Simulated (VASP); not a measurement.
Write the native input for VASP 6.6.1 that does the following.

* Task: density of states
* Functional: PBE
* Potentials or basis: VASP PAW PBE potentials, release 64 (Mg, F)
* Cutoff: 520 eV
* k mesh: 14 × 14 × 14
* Occupations: fermi-dirac, width 0.05 eV
* Spin: no spin polarisation
* Dipole correction: no
* k mesh for the DOS: 21 × 21 × 21
* Occupations for the DOS: tetrahedron
* Further INCAR settings: ALGO = Normal; EDIFF = 1e-06; NBANDS = 15

The system is MgF2.

```
Mg F
1.0
     0.00000    2.49965    2.49965
     2.49965    0.00000    2.49965
     2.49965    2.49965    0.00000
Mg F
1 2
Cartesian
  0.0000 0.0000 0.0000
  1.2498 1.2498 1.2498
  3.7495 3.7495 3.7495
```

The cell comes from a database or a generator and needn't be the stable form of this composition.

One way to write it, as run:

POSCAR

```
MgF2
1.0
    0.0000000000      2.4996461345      2.4996461345
    2.4996461345      0.0000000000      2.4996461345
    2.4996461345      2.4996461345      0.0000000000
Mg F
1 2
Direct
    0.0000000000      0.0000000000      0.0000000000
    0.2500000000      0.2500000000      0.2500000000
    0.7500000000      0.7500000000      0.7500000000
```

INCAR.step1

```
  PREC = Accurate
  ENCUT = 520
  EDIFF = 1E-6
  ISMEAR = -1
  SIGMA = 0.05
  LREAL = F
  LASPH = T
  NELM = 100
  ALGO = Normal
  ISIF = 2
  LWAVE = F
  LCHARG = T
  GGA = PE
  NBANDS = 15
```

KPOINTS.step1

```
Automatic mesh
0
Gamma
  14 14 14
```

INCAR.step2

```
  PREC = Accurate
  ENCUT = 520
  EDIFF = 1E-6
  ISMEAR = -5
  SIGMA = 0.05
  LREAL = F
  LASPH = T
  NELM = 100
  ALGO = Normal
  ISIF = 2
  LWAVE = F
  LCHARG = F
  GGA = PE
  LORBIT = 11
  NBANDS = 15
  NEDOS = 1001
  ICHARG = 11
```

KPOINTS.step2

```
Automatic mesh
0
Gamma
  21 21 21
```

Potentials or basis: VASP PAW PBE potentials, release 64 (Mg, F).

The run is started by

```bash
$ cat potpaw_PBE.64/Mg/POTCAR potpaw_PBE.64/F/POTCAR > POTCAR
$ cp INCAR.step1 INCAR
$ cp KPOINTS.step1 KPOINTS
$ mpirun -np 1 vasp_std > vasp.out
$ cp INCAR.step2 INCAR
$ cp KPOINTS.step2 KPOINTS
$ mpirun -np 1 vasp_std > vasp.out
```

It gave:

```
Valence electrons inside the program's atomic spheres : Mg 0.26; F 6.15
```

Run time: 48 s on 1 thread of Intel(R) Xeon(R) 6975P-C (Granite Rapids), with other jobs on the host, peak memory 0.24 GiB.
